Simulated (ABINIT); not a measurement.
The system is PtS.

```
CELL_PARAMETERS angstrom
0.00000 2.66755 2.66755
2.66755 0.00000 2.66755
2.66755 2.66755 0.00000
ATOMIC_POSITIONS crystal
Pt 0.50000 0.50000 0.50000
S 0.00000 0.00000 0.00000
```

The cell comes from a database or a generator and needn't be the stable form of this composition.

```yaml
Program: ABINIT 10.8.3 (patched build)
Task: single point
Functional: PBE
Potentials_or_basis: JTH PAW PBE v2.0
Cutoff: 544 eV
k_mesh: 9 × 9 × 9
Occupations: fermi-dirac, width 0.05 eV
Spin: no spin polarisation
```

On this cell: pressure -16.2 GPa; largest force zero by symmetry; band gap on the k mesh none (metal or under the smearing width).

The same run follows on a disturbed copy (atoms moved at random, drawn with an rms of 0.05 Å):

```
Pt S
1.0
     0.00000    2.66755    2.66755
     2.66755    0.00000    2.66755
     2.66755    2.66755    0.00000
Pt S
1 1
Direct
  0.50455 0.49182 0.49996
  0.00457 0.00696 0.00029
```

Problem. What changes?

Solution. The energy (extrapolated to zero smearing) moves by +1.4 meV/atom; pressure -16.1 GPa; largest force 0.092 eV/Å; band gap on the k mesh none (metal or under the smearing width).

Forces on the atoms (eV/Å):
```
Pt   0.066  0.003  0.064
S   -0.066 -0.003 -0.064
```

Stress tensor (GPa, compression positive):
```
-16.03   0.00   0.01
  0.00 -16.17   0.00
  0.01   0.00 -16.04
```

Caveats: so large a pressure means that the cell lies far from this level's equilibrium, or that cutoff or potentials fall short (some runs).

Run times: of two timed runs behind this (PBE single point; inputs of 2 atoms), the shorter took 25 s of wall time and the longer 3.6 min, on one thread of Arm Neoverse V1. Launch command: `abinit run.abi > log 2>&1`. The hosts were shared with other jobs.
